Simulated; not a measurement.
**Formation energy of ZrPt (CsCl-type structure)**

The computed numbers are results of PBEsol, scalar-relativistic (no spin polarisation) in a plane-wave PAW code at 420 eV, 10×10×10 k-mesh, Gaussian smearing of 0.05 eV; PAW files: the program's generated set soft_2.

The start was a prototype's sites filled with these elements; the Crystallography Open Database holds the compound in this structure.

Symmetry: Pm-3m, No. 221, cubic system. Conventional cell: a = 3.314 Å, b = 3.314 Å, c = 3.314 Å, α = 90.00°, β = 90.00°, γ = 90.00°. Zr (site symmetry m-3m) has 8 Pt at 2.87 Å as nearest neighbours. Around Pt (site symmetry m-3m) lie 8 Zr at 2.87 Å. (Neighbours are counted to 15 % beyond the shortest distance.)

The elements were computed in their standard states with the same datasets, cutoff and functional. Total energies depend on the potentials used, so only differences within one code and one set of settings carry meaning.

Energy of the relaxed cell (2 atoms, smearing extrapolated to zero): -16514.290 eV. Elements, in eV/atom: Zr -4128.636, Pt -12383.816.

Problem. What is the formation energy?

Solution. [-16514.290 − (1 × -4128.636 + 1 × -12383.816)] / 2 = -0.92 eV/atom, or -89 kJ per mole of atoms.

The value is for 0 K, without zero-point energy. A negative value shows stability against the elements alone, not against other compounds or structures.

These numbers lack spin–orbit coupling.

Time and hardware: the PBEsol single point behind this (2 atoms in its input) took 3.4 s on 4 threads (processor not recorded). The program was a development build.
